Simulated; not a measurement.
**What DFT gives for NiAsPO**

```
As Ni O P
1.0
     3.65957   -0.00629    0.06085
    -0.00629    3.80908   -0.02201
     0.12183   -0.04406    7.79701
As Ni O P
2 2 2 2
Direct
  0.28266 0.27187 0.15186
  0.78231 0.76099 0.85674
  0.71613 0.25659 0.47607
  0.19232 0.78581 0.48801
  0.74918 0.25900 0.00009
  0.25740 0.72584 0.00919
  0.27055 0.24226 0.63763
  0.71971 0.75379 0.38175
```

Method: PBEsol, with U_eff = 5.58 eV on Ni d, V = 0.53 eV between Ni d and O p within 4.452 Å (all-electron-ortho-atomic projectors), collinear spin; PAW, plane waves to 420 eV, 5×5×3 (shifted by 0.5, 0, 0.5 steps) mesh, fermi-dirac occupations (width 0.0461 eV), atoms fixed.

The state carries no moments; the state need not be the lowest.

Forces: The largest is on P8: 4.04 eV/Å, components (-1.77, -0.30, -3.62). It makes 142° with the line to a nearest neighbour, Ni4 at 1.94 Å, pointing away from it.
Charges: Bader charges in e: Ni -0.15, As +1.27, P -0.16 to -0.02, O -1.03. In the mean As gives up most and O takes most.
At the Fermi level: It is a metal, with about 3.5 states/eV a cell as the mean within 0.25 eV of the Fermi level, mostly P p (32 %), As p (28 %) and Ni d (20 %).
Stress: The pressure is 3.3 GPa (compression positive), so with the atoms held at these fractions the cell would first expand; the forces are large, so a full relaxation may end otherwise. The principal stresses -2.3, 4.2, 7.9 GPa differ, so its shape would change too.

Origin: a cell with some sites substituted, so it need not be a known compound. Caveats: the input typed no starting moments; the k mesh is coarse if the cell is a metal; atoms or cell far from equilibrium.

Time and hardware: the run behind this (8 atoms in its input) took 3 min of wall time on one thread (processor not recorded). The program was a development build.
